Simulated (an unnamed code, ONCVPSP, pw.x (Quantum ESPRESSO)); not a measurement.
## Equation-of-state test of one ONCV potential (Os (Z = 76))

```json
{"Element": "Os (Z = 76)", "Generator": "ONCVPSP 4.0.1", "Type": "optimised norm-conserving Vanderbilt (ONCV)", "Functional": "PBE", "Relativity": "scalar-relativistic", "Frozen core": "[Kr] 4d10 4f14", "Valence charge": "16", "Reference configuration": "5s2 5p6 5d6 6s2", "Partial waves": "5s+6s: rc 1.75 bohr, ncon 4, nbas 7, qcut 7.7 1/bohr, 2 projectors; 5p: rc 1.50 bohr, ncon 4, nbas 8, qcut 11.4 1/bohr, 2 projectors, debl 0.8 Ha; 5d: rc 2.05 bohr, ncon 4, nbas 9, qcut 8.2 1/bohr, 2 projectors, debl 2.7 Ha", "Local potential": "polynomial inside 1.15 bohr (lpopt 5, dvloc0 4 Ha)", "Core correction": "Teter function, fcfact 5.25, rcfact 1.4"}
```

In the p channel the program set the typed energies aside and used -1.868, 0.250 Ha.

Atomic tests: cutoffs needed: 37 Ha and 44 Ha (the cutoffs (Ha) at which the residual kinetic energy of the hardest occupied pseudo-wave falls to 1 and 0.1 mHa per electron); ghost test: no bound ghost flagged; GHOST(+) flagged for s at 192.5 eV; largest excitation error: -18 meV (all-electron minus pseudo) for 5s2 5p6 5d5 6s0, out of 4 test configurations.

Crystal test: fcc Os in pw.x 7.5, no spin, 15³ k-points, Fermi–Dirac smearing 0.01 Ry, cutoffs 105/420 Ry. The reference is all-electron LAPW (unnamed code) with the same functional, mesh and smearing; V0 and B0 come from Birch–Murnaghan fits to the pressures at five volumes. Errors are pseudo minus all-electron; Δ is the rms difference of the E(V) curves that follow from these fits, minima aligned, over ±6 % about the mean V0. Mesh and smearing are coarse, so the numbers serve the comparison and aren't converged zero-temperature values; the lattice is a test structure that the element need not adopt.

All-electron: a0 = 3.856 Å (V0 = 14.34 Å³/atom), B0 = 387.2 GPa.

Question: How far does the potential miss the all-electron equation of state?

Answer: mean pressure error (GPa): -4.23; a0 (Å): 3.842; a0 error (%): -0.36; B0 error (%): +0.9; Δ (meV/atom): 13.3.

```json
{"V (Å³/atom)": "13.607", "P all-electron (GPa)": "22.98", "P pseudo (GPa)": "17.87"}
{"V (Å³/atom)": "13.965", "P all-electron (GPa)": "10.88", "P pseudo (GPa)": "6.27"}
{"V (Å³/atom)": "14.323", "P all-electron (GPa)": "0.41", "P pseudo (GPa)": "-3.77"}
{"V (Å³/atom)": "14.681", "P all-electron (GPa)": "-8.65", "P pseudo (GPa)": "-12.44"}
{"V (Å³/atom)": "15.039", "P all-electron (GPa)": "-16.48", "P pseudo (GPa)": "-19.93"}
```

Question: At the middle volume, how do free energy and pressure move when the wave cutoff is lowered (ecutrho kept at four times it)?

Answer:

```json
{"cutoff (Ry)": "47", "shift of F (meV/atom)": "+3525.4", "shift of P (GPa)": "-116.05"}
{"cutoff (Ry)": "63", "shift of F (meV/atom)": "+611.6", "shift of P (GPa)": "-35.09"}
{"cutoff (Ry)": "84", "shift of F (meV/atom)": "+30.2", "shift of P (GPa)": "-3.02"}
```

Input at the middle volume:

```
&control
  calculation='scf', prefix='x', pseudo_dir='./', outdir='./tmp', tstress=.true., disk_io='none'
/
&system
  ibrav=0, nat=1, ntyp=1, ecutwfc=105, ecutrho=420, nbnd=16,
  occupations='smearing', smearing='fd', degauss=0.01
/
&electrons
  conv_thr=1e-09, mixing_beta=0.4, electron_maxstep=70
/
ATOMIC_SPECIES
Os 1.0 Os.UPF
CELL_PARAMETERS angstrom
  0.00000000 1.92753083 1.92753083
  1.92753083 0.00000000 1.92753083
  1.92753083 1.92753083 0.00000000
ATOMIC_POSITIONS crystal
Os 0.0000 0.0000 0.0000
K_POINTS automatic
15 15 15 0 0 0
```

```bash
pw.x < Os.scf.in > Os.scf.out
```

Lines of the output:

```
Message from routine setup:
     using ibrav=0 with symmetry is DISCOURAGED, use correct ibrav instead
     lattice parameter (alat)  =       5.1513  a.u.
     unit-cell volume          =      96.6564 (a.u.)^3
     number of electrons       =        16.00
     number of Kohn-Sham states=           16
     kinetic-energy cutoff     =     105.0000  Ry
     charge density cutoff     =     420.0000  Ry
     scf convergence threshold =      1.0E-09
     Exchange-correlation= PBE
     number of k points=   120  Fermi-Dirac smearing, width (Ry)=  0.0100
     iteration #  1     ecut=   105.00 Ry     beta= 0.40
     total energy              =    -203.74463648 Ry
     estimated scf accuracy    <       0.03215498 Ry
     iteration #  2     ecut=   105.00 Ry     beta= 0.40
     total energy              =    -203.74741177 Ry
     estimated scf accuracy    <       0.00252275 Ry
     iteration #  3     ecut=   105.00 Ry     beta= 0.40
     total energy              =    -203.74779085 Ry
     estimated scf accuracy    <       0.00022405 Ry
     iteration #  4     ecut=   105.00 Ry     beta= 0.40
     total energy              =    -203.74779911 Ry
     estimated scf accuracy    <       0.00000444 Ry
     iteration #  5     ecut=   105.00 Ry     beta= 0.40
     total energy              =    -203.74779981 Ry
     estimated scf accuracy    <       0.00000020 Ry
     iteration #  6     ecut=   105.00 Ry     beta= 0.40
     total energy              =    -203.74779985 Ry
     estimated scf accuracy    <          3.3E-09 Ry
     iteration #  7     ecut=   105.00 Ry     beta= 0.40
     the Fermi energy is    25.3525 ev
!    total energy              =    -203.74779986 Ry
     estimated scf accuracy    <          2.8E-10 Ry
     smearing contrib. (-TS)   =      -0.00324187 Ry
     The total energy is F=E-TS. E is the sum of the following terms:
     one-electron contribution =     -23.08936593 Ry
     hartree contribution      =      23.15980102 Ry
     xc contribution           =     -42.69996740 Ry
     ewald contribution        =    -161.11502568 Ry
     convergence has been achieved in   7 iterations
          total   stress  (Ry/bohr**3)                   (kbar)     P=      -37.72
     Message from routine punch:
     Nothing written, as per user request (disk_io='none')
```

The run at the middle volume (120 k-points, 7 iterations) took about 29 s on one core of a shared host (Intel(R) Xeon(R) 6975P-C, 192 threads, 756 GiB, load 156).
